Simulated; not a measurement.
**In2Bi: a single-point run**

The task is a single-point run on In2Bi. The structure is shown as the input types it.

Method: DFT, PBEsol, PAW with the program's default frozen-core files, scalar-relativistic.

**1. Starting point**

It takes space group P6/mmm (No. 191, hexagonal). The conventional cell has a = 4.796 Å, b = 4.796 Å, c = 2.945 Å, α = 90.00°, β = 90.00°, γ = 120.00°. Around In (site symmetry -6m2) lie 5 In at 2.77 to 2.94 Å and 6 Bi at 3.14 Å. Around Bi (site symmetry 6/mmm) lie 2 Bi at 2.94 Å and 12 In at 3.14 Å.

Coordinates:

```
In Bi
1.0
     4.79624    0.00000    0.00000
    -2.39812    4.15367    0.00000
     0.00000    0.00000    2.94450
In Bi
2 1
Cartesian
  2.3981 1.3846 1.4723
  0.0000 2.7691 1.4723
  0.0000 0.0000 0.0000
```

**2. The calculation**

input.yaml

```yaml
crystal:
  lattice:
    - [4.7962417089, 0.0, 0.0]
    - [-2.3981208545, 4.1536671626, 0.0]
    - [0.0, 0.0, 2.944502268]
  atoms:
    - { symbol: In, position: [0.6666666667, 0.3333333333, 0.5] }
    - { symbol: In, position: [0.3333333333, 0.6666666667, 0.5] }
    - { symbol: Bi, position: [0.0, 0.0, 0.0] }
kpoints:
  mp_grid: { grid: [8, 7, 12] }
  band_path:
    path:
      - [0.0, 0.0, 0.0]
      - [0.5, 0.0, 0.0]
      - [0.3333333333, 0.3333333333, 0.0]
      - [0.0, 0.0, 0.0]
      - [0.0, 0.0, 0.5]
      - [0.5, 0.0, 0.5]
      - [0.3333333333, 0.3333333333, 0.5]
      - [0.0, 0.0, 0.5]
      - [0.5, 0.0, 0.5]
    npoints: 6
scf:
  occupations: { method: fermi_dirac, width: 0.05 }
  max_iter: 75
hamiltonian:
  xc: pbesol
  pseudopotentials: { kind: paw }
output:
  forces: true
  stress: true
  eigenvalues: true
  efg: { contact_densities: true }
  populations: true
```

Started as:

```bash
$ dft run input.yaml --threads 1 --pin off --max-ram 3072MiB --backend cpu --events-out ev --progress --plain --runs-dir out
```

**Question.** How will this run end, and is anything wrong with its input?

The run converged and reported no error, with warnings (gradients without spin orbit, symmetry narrowed by mesh). It gives a pressure of 38 GPa, which is large; a structure far from rest gives such values too, whatever the setting.

In the input, kpoints.mp_grid.grid is [8, 7, 12]. Unequal divisions along equivalent axes break the crystal's symmetry in the sampling.

Run again and compare: set kpoints.mp_grid.grid to [8, 8, 11].

Of two timed runs behind this (inputs of 3 atoms), the shorter needed 15 s of wall time and the longer 26 s, on one thread of Intel Xeon Platinum 8259CL (Skylake/Cascade Lake). The hosts were shared, so the times are rough. The program was a development build.
